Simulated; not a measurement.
# ZrNb₂N₃: competing structures

Computed with an electronic-structure code, DFT PBE, scalar-relativistic, plane waves, PAW. Settings: cutoff 420 eV, Γ-centred meshes spaced at most about 0.3 Å⁻¹, and about 0.25 Å⁻¹ or finer for metals (2π included), Gaussian smearing. No spin polarisation.

Formation energies are uncorrected and refer to the elements' standard structures at the same level (N₂ as a molecule).

Temperature and zero-point effects are left out. Only the structures computed here compete, so a lower one can exist. For metals, differences of a few meV/atom aren't resolved.

Invented guesses were relaxed alike, and ends that match in structure were merged. ΔE counts from the first row. Coordination counts N atoms around Nb and Zr (those within 1.25 times the shortest such distance or 1.15 times the sum of covalent radii, 1.27 where that leaves under three). The ends were matched against large subsets of the Crystallography Open Database and the Materials Project, so a missing match doesn't prove that a structure is unreported.

```csv
#,reached from,type and space group,atoms,Å³/atom,coordination,ΔE (meV/atom),gap on mesh (eV),in databases
1,a cell proposed by chemical analogy,R-3m (No. 166),6,11.2,"Zr 6, Nb 6",0,0.00,no match
2,a cell proposed by chemical analogy,P6_3/mmc (No. 194),12,11.2,"Zr 6, Nb 6",2,0.00,no match
3,a cell proposed by chemical analogy,Immm (No. 71),6,11.3,"Zr 6, Nb 6",39,0.00,no match
4,Li3LaAs2 type (P-3m1),P-3m1 (No. 164),6,11.2,"Zr 6, Nb 6",47,0.00,no match
5,a cell proposed by chemical analogy,I4/mmm (No. 139),6,11.3,"Zr 6, Nb 6",47,0.00,no match
6,a cell proposed by chemical analogy,P-6m2 (No. 187),6,11.4,"Zr 6, Nb 6",70,0.00,no match
7,Hf2Ga3Ni type (Cm),Cm (No. 8),6,14.3,"Zr 4, Nb 5",303,0.00,no match
```

The first two are tied within the noise. The first: Space group R-3m (No. 166), trigonal, a = 3.064 Å, c = 24.712 Å. Zr is surrounded by 6 N at 2.27 Å, 6 Zr at 3.06 Å and 6 Nb at 3.25 Å; Nb has 6 N at 2.20–2.25 Å, 6 Nb at 3.06 Å and 3 Zr at 3.25 Å; N on a site of symmetry -3m is surrounded by 6 Nb at 2.25 Å; N on a site of symmetry 3m is surrounded by 3 Nb at 2.20 Å and 3 Zr at 2.27 Å. Its energy over the elements is −1.26 eV/atom. A negative formation energy is needed for stability but isn't enough: competing phases decide. An observed structure of this formula, if there is one, may be missing.

```xyz
6
Lattice="1.5320 0.8845 8.2374 -1.5320 0.8845 8.2374 0.0000 -1.7690 8.2374" Properties=species:S:1:pos:R:3 pbc="T T T"
Zr    0.0000    0.0000    0.0000
Nb    0.0000    0.0000   19.2038
Nb    0.0000    0.0000    5.5085
N     0.0000    0.0000   12.3562
N     0.0000    0.0000   15.0489
N     0.0000    0.0000    9.6634
```

The second: Space group P6_3/mmc (No. 194), hexagonal, a = 3.055 Å, c = 16.694 Å. Zr is surrounded by 6 N at 2.27 Å, 6 Zr at 3.06 Å and 6 Nb at 3.26 Å; Nb is surrounded by 6 N at 2.20–2.27 Å, 1 Nb at 2.87 Å, 6 Nb at 3.06 Å and 3 Zr at 3.26 Å; N on a site of symmetry -6m2 has 6 Nb at 2.27 Å; N on a site of symmetry 3m is surrounded by 3 Nb at 2.20 Å and 3 Zr at 2.27 Å. Counting N atoms around Nb and Zr, the first and the second both have Zr 6, Nb 6. Cells relaxed within their symmetry can be saddle points.

```cif
data_structure
_symmetry_space_group_name_H-M 'P6_3/mmc'
_symmetry_Int_Tables_number 194
_cell_length_a 3.0555
_cell_length_b 3.0555
_cell_length_c 16.6936
_cell_angle_alpha 90.000
_cell_angle_beta 90.000
_cell_angle_gamma 120.000
_cell_volume 134.97
loop_
_atom_site_label
_atom_site_type_symbol
_atom_site_symmetry_multiplicity
_atom_site_Wyckoff_symbol
_atom_site_fract_x
_atom_site_fract_y
_atom_site_fract_z
_atom_site_occupancy
Zr1 Zr 2 a 0.00000 0.00000 0.00000 1
Nb1 Nb 4 f 0.33333 0.66667 0.66413 1
N1 N 2 c 0.66667 0.33333 0.75000 1
N2 N 4 f 0.33333 0.66667 0.08564 1
```
